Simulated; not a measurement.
**Structure search: one Sc4As3 candidate**

All numbers below come from an electronic-structure code, DFT PBE, scalar-relativistic, plane waves, PAW. Cutoff 420 eV, Gaussian smearing, Γ-centred meshes. Cell and atoms relax first on a coarse mesh, the cell is then made exact in the group found at 0.06 to 0.08 Å, and last on a converged mesh; the steps can't lower the symmetry of their start. No spin polarisation.

This trial cell of Sc4As3 was written down by chemical analogy (R-3m, No. 166). Its size is a guess.

```cif
data_structure
_symmetry_space_group_name_H-M 'R-3m:H'
_symmetry_Int_Tables_number 166
_cell_length_a 3.8000
_cell_length_b 3.8000
_cell_length_c 33.2000
_cell_angle_alpha 90.000
_cell_angle_beta 90.000
_cell_angle_gamma 120.000
_cell_volume 415.18
loop_
_atom_site_label
_atom_site_type_symbol
_atom_site_symmetry_multiplicity
_atom_site_Wyckoff_symbol
_atom_site_fract_x
_atom_site_fract_y
_atom_site_fract_z
_atom_site_occupancy
Sc1 Sc 6 c 0.00000 0.00000 0.13820 1
Sc2 Sc 6 c 0.66667 0.33333 0.04553 1
As1 As 6 c 0.33333 0.66667 0.09527 1
As2 As 3 a 0.00000 0.00000 0.00000 1
```

Formation energies are uncorrected and refer to the elements' standard structures at the same level.

Q: Which structure results?

A: The symmetry stays R-3m (No. 166). The volume per atom grows by 13.0 %, from 19.8 to 22.3 Å³. The shortest distance goes from 2.62 Å (Sc–As) to 2.66 Å (Sc–As). Conventional cell: a = 3.845 Å, c = 36.626 Å. Sc on its first site has 3 As at 2.66 Å; around Sc on its second site lie 6 As at 2.71–2.76 Å; As on a site of symmetry 3m is surrounded by 6 Sc at 2.66–2.76 Å; As on a site of symmetry -3m has 6 Sc at 2.71 Å.

```
Sc As
1.0
     1.92259    1.11001   12.20877
    -1.92259    1.11001   12.20877
     0.00000   -2.22001   12.20877
Sc As
4 3
Direct
  0.12719 0.12719 0.12719
  0.87281 0.87281 0.87281
  0.70902 0.70902 0.70902
  0.29098 0.29098 0.29098
  0.42048 0.42048 0.42048
  0.57952 0.57952 0.57952
  0.00000 0.00000 0.00000
```

Q: How does it come out in energy, and is it a metal?

A: The formation energy is −1.11 eV/atom. The gap on the 12×12×12 mesh of the 7-atom cell is 0 eV (a metal).

The last run used Gaussian smearing of 0.10 eV. The cell is a metal run without spin; a magnetic state may lie lower. The reference form of As is held partly by dispersion forces, which this level lacks. Symmetry constrained the relaxation, so the result can be a saddle point. Another cell of the same search, in I-43d, lies 105 meV/atom lower, so this cell isn't the stable form at this level.

Wall times, where recorded: PBE single point (7 atoms), 35 s; PBE cell relaxation (3 runs, 7 to 14 atoms), 41 s to 5.2 min each. They ran on one thread of Intel Xeon 6975P-C (Granite Rapids). Launch command: `dft run input.yaml --threads 1 --pin off --max-ram 2560MiB --backend cpu --events-out ev --progress --plain --runs-dir out`. This isn't a like-for-like benchmark. The hosts were shared, and the program was a development build.
